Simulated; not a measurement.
These are results of DFT PBE, scalar-relativistic, plane waves, PAW, and for the lanthanide a 4f-in-core norm-conserving potential, not measurements. Settings: cutoff 630 eV, Γ-centred meshes spaced at most about 0.3 Å⁻¹, and about 0.25 Å⁻¹ or finer for metals (2π included), Gaussian smearing. No spin polarisation.

All energies are static (0 K, no zero-point motion).

Two relaxed structures of Dy3Hf:

A. Space group Pm-3m (No. 221), cubic, a = 4.823 Å. Around Dy lie 4 Hf at 3.41 Å and 8 Dy at 3.41 Å; Hf has 12 Dy at 3.41 Å.

B. Space group Pm-3n (No. 223), cubic, a = 6.147 Å. Dy is surrounded by 2 Dy at 3.07 Å, 4 Hf at 3.44 Å and 8 Dy at 3.76 Å; Hf is surrounded by 12 Dy at 3.44 Å.

Problem. Which form is favoured at zero pressure, and by what margin per atom?

Solution. A is lower, by 271 meV/atom. A has the Cu3Au (L1_2) type, space group Pm-3m (No. 221), 28.0 Å³/atom and no gap on its mesh; B has the A15 type, space group Pm-3n (No. 223), 29.0 Å³/atom and no gap. Counting all near atoms (those within 1.25 times the shortest distance at each site; a plus sign parts nearer from farther groups), A has Dy 12, Hf 12 and B has Dy 2+12, Hf 12. The denser one is the lower, and pressure would at first widen the difference. Even the lower one lies +0.12 eV/atom against the reference forms of the elements (uncorrected), so neither is stable at this level. Both come from invented guesses. The lowest form computed isn't among them: it has the Ni3Sn (D0_19) type, space group P6_3/mmc (No. 194), 28.6 Å³/atom and lies 26 meV/atom below the best shown.

Spin–orbit coupling, which can matter for Hf, is left out. Cells relaxed within their symmetry can be saddle points. Some types were kept out of the candidates beforehand, so the set may lack a known form.

The lanthanide is trivalent by construction, without f bands, f moments or other valences.
